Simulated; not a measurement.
## NbW: the effect of target pressure

The system is NbW.

```
Nb W
1.0
     0.00000    2.67934    2.67934
     2.67934    0.00000    2.67934
     2.67934    2.67934    0.00000
Nb W
1 1
Cartesian
  0.0000 0.0000 0.0000
  2.6793 2.6793 2.6793
```

The cell was built by a generator and needn't be a form met in nature.

Alike in all runs:

- Program: an electronic-structure code
- Task: relaxation of cell and atoms
- Functional: PBEsol
- Potentials or basis: built-in PAW
- Cutoff: 420 eV (not typed: the program's choice for these potentials)
- k mesh: 9 × 9 × 9
- Occupations: fermi-dirac, width 0.05 eV
- Spin: no spin polarisation

Each run relaxes the cell or the atoms first.

| target pressure | relaxed volume (Å³/atom) |
| --- | --- |
| 0 GPa | ? |
| 2 GPa | 18.37 |
| 5 GPa | 18.10 |
| 10 GPa | 17.69 |
| 20 GPa | 16.98 |
| 30 GPa | 16.38 |

Task: What does the run with target pressure 0 GPa give?

Result: Relaxed volume 18.57 Å³/atom.

Worked out: In Murnaghan's law V^(-B') rises as a straight line in P. The other rows fit best with B' = 3.5, V0 = 18.56 Å³/atom and B0 = 192 GPa, which gives 18.56 Å³/atom at 0 GPa, against the run's 18.57.

Caveats: the plane-wave basis is chosen anew once the cell has moved, so the energies of steps on either side of that aren't comparable; the PAW data sets come from PBE, with cores solved anew for the run's functional, which leaves a small shift of forces and pressure.

Cost: 6 timed runs behind this (PBEsol cell relaxation; inputs of 2 atoms) took 3.9 to 5.3 s of wall time each (median 4.3 s), on 2 threads of Arm Neoverse V2. Launch command: `dft run input.yaml --threads 2 --pin off --max-ram 5632MiB --backend cpu --events-out ev --progress --plain --runs-dir out`. The hosts were shared, so the times are rough. The program was a development build.
